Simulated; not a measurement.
The calculation used an electronic-structure code, DFT PBE, scalar-relativistic, plane waves, PAW. All cells share a 420 eV cutoff and Γ-centred k meshes spaced about 0.3 Å⁻¹ or finer (0.25 for metals, 2π included). No spin polarisation.

All energies are static (0 K, no zero-point motion).

Two relaxed structures of BeZn3Te:

A.

```xyz
10
Lattice="3.3817 1.9524 5.3568 -3.3817 1.9524 5.3568 0.0000 -3.9048 5.3568" Properties=species:S:1:pos:R:3 pbc="T T T"
Be    0.0000    0.0000   11.0814
Be    0.0000    0.0000    4.9890
Zn   -1.5775    0.9108    6.2742
Zn    0.0000   -1.8215    6.2742
Zn    1.5775    0.9108    6.2742
Zn    1.5775   -0.9108    9.7962
Zn   -1.5775   -0.9108    9.7962
Zn    0.0000    1.8215    9.7962
Te    0.0000    0.0000    2.6162
Te    0.0000    0.0000   13.4542
```

B.

```xyz
10
Lattice="3.9531 0.0000 0.0000 0.0000 3.9531 0.0000 0.0000 0.0000 11.7001" Properties=species:S:1:pos:R:3 pbc="T T T"
Be    1.9765    0.0000    5.8188
Be    0.0000    1.9765    5.8814
Zn    0.0000    0.0000    4.3674
Zn    1.9765    1.9765    7.3327
Zn    0.0000    0.0000    7.3327
Zn    1.9765    1.9765    4.3674
Zn    1.9765    1.9765    0.0000
Zn    0.0000    0.0000    0.0000
Te    1.9765    0.0000    9.5955
Te    0.0000    1.9765    2.1047
```

Question: Which is lower in energy, and by how much?

Answer: B is lower, by 112 meV/atom. A has space group R-3m (No. 166), 21.2 Å³/atom and no gap on its mesh; B has space group P4/nmm (No. 129), 18.3 Å³/atom and no gap. Counting Be or Zn atoms around Te (for each partner element, those within 1.25 times its shortest distance or 1.15 times the sum of covalent radii, where it is the nearest in units of that sum or under 1.3), A has Te 4 and B has Te 8. The denser one is the lower, and pressure would at first widen the difference. Even the lower one lies +0.12 eV/atom against the reference forms of the elements (uncorrected), so neither is stable at this level. Both come from trial cells of a structure search, whose lowest cell (P4/nmm, 21.4 Å³/atom) lies 65 meV/atom below the lower of the two.

Spin–orbit coupling, which can matter for Te, is left out. With atoms moved at random, B (by 48 meV/atom) fell into a lower structure. A had no clear such test and can be a saddle point. Some candidate types were left out of the draw beforehand, so a known form may be missing.

Timing: 3 of the runs behind this (PBE cell relaxation; inputs of 10 atoms) took 83 to 89 s of wall time each, on one thread of AMD EPYC 9R45 (Zen 5). Launch command: `dft run input.yaml --threads 1 --pin off --max-ram 2560MiB --backend cpu --events-out ev --progress --plain --runs-dir out`. The hosts were shared, so the times are rough. The program was a development build.
